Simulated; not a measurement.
All numbers below come from DFT PBE, scalar-relativistic, plane waves, PAW. All cells share a 420 eV cutoff and Γ-centred k meshes spaced at most about 0.3 Å⁻¹ (about 0.25 or finer for metals, 2π included). No spin polarisation.

These are static total energies at zero pressure.

Question: Which of these relaxed structures of BiTe5 is the lowest in energy?
A. Space group P6/mmm (No. 191), hexagonal, a = 6.219 Å, c = 5.752 Å. Bi is surrounded by 6 Te at 3.59 Å and 12 Te at 4.24 Å; Te on a site of symmetry mmm has 4 Te at 3.11 Å and 4 Te at 3.39 Å; Te on a site of symmetry -6m2 has 9 Te at 3.39–3.59 Å and 3 Bi at 3.59 Å.
B. Space group P4/mmm (No. 123), tetragonal, a = 7.285 Å, c = 5.894 Å. Bi is surrounded by 2 Te at 2.95 Å; Te on a site of symmetry m2m is surrounded by 2 Te at 2.80 Å and 1 Te at 3.32 Å; Te on a site of symmetry 4/mmm is surrounded by 2 Bi at 2.95 Å.
C. Space group P4/mmm (No. 123), tetragonal, a = 3.902 Å, c = 11.600 Å. Bi is surrounded by 8 Te at 3.34 Å, 4 Bi at 3.90 Å and 2 Te at 3.99 Å; around Te on a site of symmetry 4mm lie 9 Te at 3.30–3.62 Å, 4 Te at 3.90 Å and 1 Bi at 3.99 Å; Te on a second site of symmetry 4mm is surrounded by 4 Bi at 3.34 Å, 4 Te at 3.47 Å and 6 Te at 3.76–3.92 Å; Te on a site of symmetry 4/mmm has 8 Te at 3.30 Å and 6 Te at 3.90–3.92 Å.
D. Space group F-43m (No. 216), cubic, a = 9.003 Å. Bi is surrounded by 16 Te at 3.73–3.90 Å; Te on a site of symmetry -43m is surrounded by 12 Te at 3.73 Å and 4 Bi at 3.90 Å; Te on a site of symmetry 3m has 6 Te at 3.17–3.19 Å, 3 Te at 3.73 Å and 3 Bi at 3.73 Å.

Answer: C. The next of these, B, lies 206 meV/atom higher. Forms: C P4/mmm; B P4/mmm; A CaCu5 type, P6/mmm; D F-43m. Counting Te atoms around Bi (those within 1.25 times the shortest such distance or 1.15 times the sum of covalent radii; a plus sign parts nearer from farther groups; the shortest distance is added where it exceeds 1.18 times the sum of covalent radii): C has Bi 8+2; B has Bi 2; A has Bi 6+12 from 3.6 Å; D has Bi 16 from 3.7 Å. B holds Te–Te units of three or more atoms (shortest 2.80 Å) (bonds between like non-metal atoms; other contacts aren't counted). All come from invented guesses. The lowest form computed isn't among them: it has space group P-62m (No. 189), 31.8 Å³/atom and lies 100 meV/atom below the best shown. Even the lowest of the cells shown lies +0.23 eV/atom against the elements.

For metals, differences of a few meV/atom aren't resolved. No dispersion correction is applied, so the spacing and binding between layers, chains or molecules are poorly described (P4/mmm at 52.1 Å³/atom), and this can change margins and order among such cells. These runs have no spin–orbit coupling, which can matter for Bi and Te. In P4/mmm at 29.4 Å³/atom, P4/mmm at 52.1 Å³/atom, P6/mmm, F-43m an odd number of electrons in the primitive cell allows no gap without spin; a larger cell or a magnetic state could open one. Cells relaxed within their symmetry can be saddle points. Some types were kept out of the candidates beforehand, so the set may lack a known form.
